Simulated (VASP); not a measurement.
# C6H6 in VASP: notebook

Runs on C6H6. Level: PBE. Tasks: single point, relaxation of the atoms.

All numbers are computed with VASP 6.6.1; they aren't measurements. Logs are shortened: lines on timing, memory, paths and dates and some standing lists are left out, and cuts for length are marked.

### 1 The structure

The cell holds a molecule in a box, 12 atoms: a = 14.000 Å, b = 13.000 Å, c = 12.000 Å, α = 90.00°, β = 90.00°, γ = 90.00°.

### 2 Single point, PBE

The input, INCAR:

```
  ALGO = Normal
  EDIFF = 1E-7
  ENCUT = 520
  GGA = PE
  ISIF = 2
  ISMEAR = 0
  LASPH = True
  LCHARG = False
  LREAL = False
  LWAVE = False
  NBANDS = 27
  NELM = 60
  PREC = Accurate
  SIGMA = 0.01
```

The input, KPOINTS:

```
k-points
0
Gamma
  1 1 1
```

The input, POSCAR:

```
HC
1.0
   14.0000000000      0.0000000000      0.0000000000
    0.0000000000     13.0000000000      0.0000000000
    0.0000000000      0.0000000000     12.0000000000
C H
6 6
Direct
    0.4004582059      0.4926884842      0.5000000000
    0.4443490923      0.5891811772      0.5000000000
    0.5438912301      0.5964921420      0.5000000000
    0.5995417941      0.5073115158      0.5000000000
    0.5556509077      0.4108188228      0.5000000000
    0.4561087699      0.4035078580      0.5000000000
    0.3227398358      0.4869788693      0.5000000000
    0.4008989578      0.6588104169      0.5000000000
    0.5781599687      0.6718299188      0.5000000000
    0.6772601642      0.5130211307      0.5000000000
    0.5991010422      0.3411895831      0.5000000000
    0.4218400313      0.3281700812      0.5000000000
```

Potentials or basis: VASP PAW PBE potentials, release 64 (C, H).

The run is started by

```
cat potpaw_PBE.64/C/POTCAR potpaw_PBE.64/H/POTCAR > POTCAR
mpirun -np 1 vasp_gam > vasp.out
```

OUTCAR:

```text
EDIFF = 1E-7
   ENCUT = 520
   GGA = PE
   ISIF = 2
   ISMEAR = 0
   LASPH = True
   LREAL = False
   NELM = 60
   PREC = Accurate

 ion  position               nearest neighbor table
   1  0.400  0.493  0.500-   7 1.09   6 1.40   2 1.40
   2  0.444  0.589  0.500-   8 1.09   1 1.40   3 1.40
   3  0.544  0.596  0.500-   9 1.09   4 1.40   2 1.40
   4  0.600  0.507  0.500-  10 1.09   3 1.40   5 1.40
   5  0.556  0.411  0.500-  11 1.09   4 1.40   6 1.40
   6  0.456  0.404  0.500-  12 1.09   1 1.40   5 1.40
   7  0.323  0.487  0.500-   1 1.09
   8  0.401  0.659  0.500-   2 1.09
   9  0.578  0.672  0.500-   3 1.09
  10  0.677  0.513  0.500-   4 1.09
  11  0.599  0.341  0.500-   5 1.09
  12  0.422  0.328  0.500-   6 1.09

  LATTYP: Found a simple orthorhombic cell.
 ALAT       =    12.0000000000
 B/A-ratio  =     1.0833333333
 C/A-ratio  =     1.1666666667

  Lattice vectors:

 A1 = (   0.0000000000,   0.0000000000, -12.0000000000)
 A2 = (   0.0000000000,  13.0000000000,   0.0000000000)
 A3 = (  14.0000000000,   0.0000000000,   0.0000000000)

Analysis of symmetry for initial positions (statically):
=====================================================================
 Subroutine PRICEL returns:
 Original cell was already a primitive cell.

 Routine SETGRP: Setting up the symmetry group for a
 simple orthorhombic supercell.

 Subroutine GETGRP returns: Found  4 space group operations
 (whereof  4 operations were pure point group operations)
 out of a pool of  8 trial point group operations.

The static configuration has the point symmetry C_2h.

Analysis of symmetry for dynamics (positions and initial velocities):
=====================================================================
 Subroutine PRICEL returns:
 Original cell was already a primitive cell.

 Routine SETGRP: Setting up the symmetry group for a
 simple orthorhombic supercell.

 Subroutine GETGRP returns: Found  4 space group operations
 (whereof  4 operations were pure point group operations)
 out of a pool of  8 trial point group operations.

The dynamic configuration has the point symmetry C_2h.

 Subroutine INISYM returns: Found  4 space group operations
 (whereof  4 operations are pure point group operations),
 and found     1 'primitive' translations

----------------------------------------------------------------------------------------

                                     Primitive cell

  volume of cell :    2184.0000

  direct lattice vectors                    reciprocal lattice vectors
    14.000000000  0.000000000  0.000000000     0.071428571  0.000000000  0.000000000
     0.000000000 13.000000000  0.000000000     0.000000000  0.076923077  0.000000000
     0.000000000  0.000000000 12.000000000     0.000000000  0.000000000  0.083333333

  length of vectors
    14.000000000 13.000000000 12.000000000     0.071428571  0.076923077  0.083333333

  position of ions in fractional coordinates (direct lattice)
     0.400458206  0.492688484  0.500000000
     0.444349092  0.589181177  0.500000000
     0.543891230  0.596492142  0.500000000
     0.599541794  0.507311516  0.500000000
     0.555650908  0.410818823  0.500000000
     0.456108770  0.403507858  0.500000000
     0.322739836  0.486978869  0.500000000
     0.400898958  0.658810417  0.500000000
     0.578159969  0.671829919  0.500000000
     0.677260164  0.513021131  0.500000000
     0.599101042  0.341189583  0.500000000
     0.421840031  0.328170081  0.500000000

  ion indices of the primitive-cell ions
   primitive index   ion index
                 1           1
                 2           2
                 3           3
                 4           4
                 5           5
                 6           6
                 7           7
                 8           8
                 9           9
                10          10
                11          11
                12          12

----------------------------------------------------------------------------------------

 KPOINTS: k-points

Automatic generation of k-mesh.
 Grid dimensions read from file:
 generate k-points for:    1    1    1

 Generating k-lattice:

  Cartesian coordinates                     Fractional coordinates (reciprocal lattice)
     0.071428571  0.000000000  0.000000000     1.000000000  0.000000000  0.000000000
     0.000000000  0.076923077  0.000000000     0.000000000  1.000000000  0.000000000
     0.000000000  0.000000000  0.083333333     0.000000000  0.000000000  1.000000000

  Length of vectors
     0.071428571  0.076923077  0.083333333

  Shift w.r.t. Gamma in fractional coordinates (k-lattice)
     0.000000000  0.000000000  0.000000000

 Subroutine IBZKPT returns following result:
 ===========================================

 Found      1 irreducible k-points:

 Following reciprocal coordinates:
            Coordinates               Weight
  0.000000  0.000000  0.000000      1.000000
   k-points           NKPTS =      1   k-points in BZ     NKDIM =      1   number of bands    NBANDS=     27
   number of dos      NEDOS =    301   number of ions     NIONS =     12
   total plane-waves  NPLWV = 952560
   dimension x,y,z NGX =   108 NGY =   98 NGZ =   90
   dimension x,y,z NGXF=   216 NGYF=  196 NGZF=  180
   ions per type =               6   6
   NGX,Y,Z   is equivalent  to a cutoff of  12.82, 12.53, 12.47 a.u.
   NGXF,Y,Z  is equivalent  to a cutoff of  25.65, 25.06, 24.94 a.u.
 SYSTEM =  unknown system
   PREC   = accura    normal or accurate (medium, high low for compatibility)
   ISTART =      0    job   : 0-new  1-cont  2-samecut
   ICHARG =      2    charge: 1-file 2-atom 10-const
   ISPIN  =      1    spin polarized calculation?
   LNONCOLLINEAR =      F non collinear calculations
   LSORBIT =      F    spin-orbit coupling
   LASPH  =      T    aspherical Exc in radial PAW
   ENCUT  =  520.0 eV  38.22 Ry    6.18 a.u.  26.03 24.17 22.31*2*pi/ulx,y,z
   NELM   =     60;   NELMIN=  2; NELMDL= -5     # of ELM steps
   EDIFF  = 0.1E-06   stopping-criterion for ELM
   LREAL  =      F    real-space projection
   EDIFFG = 0.1E-05   stopping-criterion for IOM
   NSW    =      0    number of steps for IOM
   IBRION =     -1    ionic relax: 0-MD 1-quasi-New 2-CG
   NFREE  =      0    steps in history (QN), initial steepest desc. (CG)
   ISIF   =      2    stress and relaxation
   ISYM   =      2    0-nonsym 1-usesym 2-fastsym
   POTIM  = 0.5000    time-step for ionic-motion
   TEBEG  =    0.0;   TEEND  =   0.0 temperature during run
   PSTRESS=    0.0 pullay stress
   NELECT =      30.0000    total number of electrons
   NUPDOWN=      -1.0000    fix difference up-down
   EMIN   =  10.00;   EMAX   =-10.00  energy-range for DOS
   EFERMI =   0.00;   METHOD = LEGACY
   ISMEAR =     0;   SIGMA  =   0.01  broadening in eV -4-tet -1-fermi 0-gaus
   EFERMI_NEDOS =   21; number of points for ismear=-14 and -15
   IALGO  =     38    algorithm
   IMIX   =      4    mixing-type and parameters
     AMIX     =   0.40;   BMIX     =  1.00
     AMIX_MAG =   1.60;   BMIX_MAG =  1.00
  volume/ion in A,a.u.               =     182.00      1228.20
  Fermi-wavevector in a.u.,A,eV,Ry     =   0.392071  0.740906  2.091480  0.153719
  Thomas-Fermi vector in A             =   1.335169
   LORBIT       =      0    0 simple, 1 ext, 2 COOP (PROOUT), +10 PAW based schemes
   GGA     = PE    functional components
   LHFCALC =     F    Hartree Fock is set to
   AEXX    =    0.0000 exact exchange contribution
   IVDW    =     0    specifies the selected vdW correction
   LEPSILON=     F    determine dielectric tensor
   LRPA    =     F    only Hartree local field effects (RPA)
 non-spin polarized calculation
 Gauss-broadening in eV      SIGMA  =   0.01
  energy-cutoff  :      520.00
  volume of cell :     2184.00
 maximum number of plane-waves:     29381
 NGX is ok and might be reduce to   108
   NGX = 53   NGY = 49   NGZ = 45

 number of electron      29.9999998 magnetization

 Free energy of the ion-electron system (eV)
  ---------------------------------------------------
  ext. energy  EPLUGINS =         0.00000000
  ---------------------------------------------------
  free energy    TOTEN  =       -76.01811858 eV

  energy without entropy =      -76.01811858  energy(sigma->0) =      -76.01811858

 E-fermi :  -6.0407     XC(G=0):  -0.7594

 val. band max:       -6.0967275827   @ k =   0.0000   0.0000   0.0000
 cond. band min:      -0.9956420073   @ k =   0.0000   0.0000   0.0000
 fundamental gap:      5.1010855753
 Fermi energy:        -6.0406786468

 k-point     1 :       0.0000    0.0000    0.0000
  band No.  band energies     occupation
      1     -20.9623      2.00000
      2     -18.1774      2.00000
      3     -18.1773      2.00000
      4     -14.5602      2.00000
      5     -14.5601      2.00000
      6     -12.6226      2.00000
      7     -10.9257      2.00000
      8     -10.6350      2.00000
      9      -9.9601      2.00000
     10      -9.9601      2.00000
     11      -8.8234      2.00000
     12      -7.9712      2.00000
     13      -7.9711      2.00000
     14      -6.0967      2.00000
     15      -6.0967      2.00000
     16      -0.9956      0.00000
     17      -0.9952      0.00000
     18      -0.4126      0.00000
     19       0.3083      0.00000
     20       0.3987      0.00000
     21       0.5581      0.00000
     22       0.7170      0.00000
     23       0.7433      0.00000
     24       0.7668      0.00000
     25       1.0216      0.00000
     26       1.3820      0.00000
     27       1.4453      0.00000

------------------------ aborting loop because EDIFF is reached ----------------------------------------

  FORCE on cell =-STRESS in cart. coord.  units (eV):
  Direction    XX          YY          ZZ          XY          YZ          ZX
  --------------------------------------------------------------------------------------
  -------------------------------------------------------------------------------------
  Total        0.1317946      0.1324198     -0.1160367     -0.0000733      0.0000000      0.0000000
  in kB        0.0966842      0.0971429     -0.0851242     -0.0000538      0.0000000      0.0000000
  external PRESSURE =       0.0362343 kB  Pullay stress =       0.0000000 kB

 VOLUME and BASIS-vectors are now :
 -----------------------------------------------------------------------------
  energy-cutoff  :      520.00
  volume of cell :     2184.00
      direct lattice vectors                 reciprocal lattice vectors
    14.000000000  0.000000000  0.000000000     0.071428571  0.000000000  0.000000000
     0.000000000 13.000000000  0.000000000     0.000000000  0.076923077  0.000000000
     0.000000000  0.000000000 12.000000000     0.000000000  0.000000000  0.083333333

 POSITION                                       TOTAL-FORCE (eV/Angst)
 -----------------------------------------------------------------------------------
      5.60641      6.40495      6.00000        -0.033103     -0.002217      0.000000
      6.22089      7.65936      6.00000        -0.018207      0.027493      0.000000
      7.61448      7.75440      6.00000         0.014307      0.029894      0.000000
      8.39359      6.59505      6.00000         0.033103      0.002217     -0.000000
      7.77911      5.34064      6.00000         0.018207     -0.027493      0.000000
      6.38552      5.24560      6.00000        -0.014307     -0.029894      0.000000
      4.51836      6.33073      6.00000        -0.016933     -0.001085     -0.000000
      5.61259      8.56454      6.00000        -0.009414      0.014118      0.000000
      8.09424      8.73379      6.00000         0.007492      0.015141     -0.000000
      9.48164      6.66927      6.00000         0.016933      0.001085      0.000000
      8.38741      4.43546      6.00000         0.009414     -0.014118      0.000000
      5.90576      4.26621      6.00000        -0.007492     -0.015141      0.000000
 -----------------------------------------------------------------------------------
    total drift:                                0.000000     -0.000000      0.000000

  FREE ENERGIE OF THE ION-ELECTRON SYSTEM (eV)
  ---------------------------------------------------
  free  energy   TOTEN  =       -76.0181185771 eV

  energy  without entropy=      -76.0181185771  energy(sigma->0) =      -76.01811858
```

Wall time 2.5 min (1 thread of Intel Xeon 6975P-C (Granite Rapids), shared host); peak memory 1.6 GiB.

Results:

| Property | Result |
| --- | --- |
| Free energy | -76.0181 eV |
| Largest force | 0.033 eV/Å |
| Gap between the frontier levels | 5.10 eV |

Forces in eV/Å, atoms in the order of the input:
```
C   -0.033 -0.002  0.000
C   -0.018  0.027  0.000
C    0.014  0.030  0.000
C    0.033  0.002  0.000
C    0.018 -0.027  0.000
C   -0.014 -0.030  0.000
H   -0.017 -0.001  0.000
H   -0.009  0.014  0.000
H    0.007  0.015  0.000
H    0.017  0.001  0.000
H    0.009 -0.014  0.000
H   -0.007 -0.015  0.000
```

Levels at points of the mesh, in eV from the valence-band top:
| k point | band 13 | band 14 | band 15 | band 16 | band 17 | band 18 |
| --- | --- | --- | --- | --- | --- | --- |
| (0.00, 0.00, 0.00) | -1.87 | 0.00 | 0.00 | 5.10 | 5.10 | 5.68 |

A hybrid or GW would open this gap; PBE tends to underestimate it.

### 3 Relaxation of the atoms, PBE

The input, INCAR:

```
SYSTEM = HC
ALGO = Normal
EDIFF = 1E-6
EDIFFG = -0.005
ENCUT = 520
GGA = PE
IBRION = 2
ISIF = 2
ISMEAR = 0
LASPH = .TRUE.
LCHARG = .FALSE.
LREAL = .FALSE.
LWAVE = .FALSE.
NELM = 100
NSW = 80
PREC = Accurate
SIGMA = 0.01
```

The input, KPOINTS:

```
k-points
0
G
  1 1 1
  0 0 0
```

The input, POSCAR:

```
HC
1.0
   14.0000000000      0.0000000000      0.0000000000
    0.0000000000     13.0000000000      0.0000000000
    0.0000000000      0.0000000000     12.0000000000
C H
6 6
Direct
    0.4006005200      0.4926987720      0.5000000037
    0.4444288573      0.5890535894      0.4999999919
    0.5438283369      0.5963548176      0.4999999960
    0.5993994798      0.5073012282      0.5000000005
    0.5555711427      0.4109464108      0.4999999919
    0.4561716625      0.4036451828      0.4999999946
    0.3231568792      0.4870102743      0.5000000204
    0.4011325380      0.6584365899      0.4999999796
    0.5779756590      0.6714263158      0.4999999997
    0.6768431208      0.5129897254      0.5000000129
    0.5988674622      0.3415634099      0.4999999889
    0.4220243408      0.3285736842      0.4999999912
```

Potentials or basis: VASP PAW PBE potentials, release 64 (C, H).

The run is started by

```
cat potpaw_PBE.64/C/POTCAR potpaw_PBE.64/H/POTCAR > POTCAR
mpirun -np 1 vasp_gam > vasp.out
```

It took 4.8 min on 1 thread of Intel Xeon 6975P-C (Granite Rapids), shared host; peak memory 1.8 GiB.

It converged, with:

* Free energy: -76.0183 eV
* Energy gained by relaxing: 0.3 meV/atom
* Ionic steps: 5
* Gap between the frontier levels: 5.09 eV

The path:
```csv
step,energy change (eV),largest force (eV/Å),pressure (GPa)
1,0.0000,0.1482,0.04
2,-0.0013,0.2268,0.01
3,-0.0020,0.1448,0.02
4,-0.0032,0.0248,-0.01
5,-0.0033,0.0017,-0.01
```

Final structure:
```
C H
1.0
    14.00000    0.00000    0.00000
     0.00000   13.00000    0.00000
     0.00000    0.00000   12.00000
C H
6 6
Direct
  0.40039 0.49268 0.50000
  0.44431 0.58925 0.50000
  0.54392 0.59656 0.50000
  0.59961 0.50732 0.50000
  0.55569 0.41075 0.50000
  0.45608 0.40344 0.50000
  0.32263 0.48697 0.50000
  0.40084 0.65891 0.50000
  0.57821 0.67193 0.50000
  0.67737 0.51303 0.50000
  0.59916 0.34109 0.50000
  0.42179 0.32807 0.50000
```

Levels at points of the mesh, in eV from the valence-band top:
```tsv
k point	band 13	band 14	band 15	band 16	band 17	band 18
(0.00, 0.00, 0.00)	-1.88	0.00	0.00	5.09	5.09	5.68
```

PBE gaps usually lie below the measured ones, often by a third to a half.
